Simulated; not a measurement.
## Two states of BaCoCl₃

```
CELL_PARAMETERS angstrom
6.95370 0.00000 0.00000
-3.45961 5.98317 0.00000
0.00000 0.00000 21.41275
ATOMIC_POSITIONS crystal
Ba 0.31114 0.64136 0.54568
Ba 0.67502 0.33920 0.40499
Cl 0.16296 0.82379 0.39728
Cl 0.35021 0.18846 0.53284
Cl 0.17678 0.33306 0.39696
Cl 0.81058 0.13951 0.52830
Cl 0.66202 0.82499 0.41074
Cl 0.82323 0.64809 0.53268
Co 0.95459 0.98018 0.60304
Co 0.03597 0.03724 0.45458
```

Single point with PBEsol, dipole correction along c with an applied field of -0.199 V/Å. Cutoff 420 eV, PAW datasets, 3×3×1 (shifted by 0.5, 0.5, 0 steps) k mesh, fermi-dirac filling (width 0.1 eV).

State A: Co9 up, Co10 up (collinear spin). State B: Co9 up, Co10 down (collinear spin).

Question: Which state is lower, and how do they differ?

Answer: State A is lower by 3.5 meV an atom at zero smearing; in free energy at this smearing B lies +2.0 meV an atom from A. So small a gap isn't resolved on this mesh where a state is a metal.

| state | free energy (meV/atom) | largest moment in a small sphere (μB) | net moment (μB/cell) | gap on mesh (eV) | pressure (GPa) | largest force (eV/Å) |
| --- | --- | --- | --- | --- | --- | --- |
| A | 0.0 | 2.17 | 5.64 | 0.10 | -1.3 | 1.60 |
| B | 2.0 | 2.15 | 0.31 | 0.02 (under the smearing) | -1.3 | 1.54 |

Origin: a slab in vacuum, so it need not be a known compound. Caveats: the exchange-correlation potential is rough where the density is thin; semilocal functionals often miss the gap of such magnets; the k mesh is coarse if the cell is a metal; atoms or cell far from equilibrium; the gap is not wide against the smearing; stress is the mean over slab and vacuum.

Of two timed runs behind this (inputs of 10 atoms), the shorter needed 72 s of wall time and the longer 82 s, on 4 threads (processor not recorded). The program was a development build.
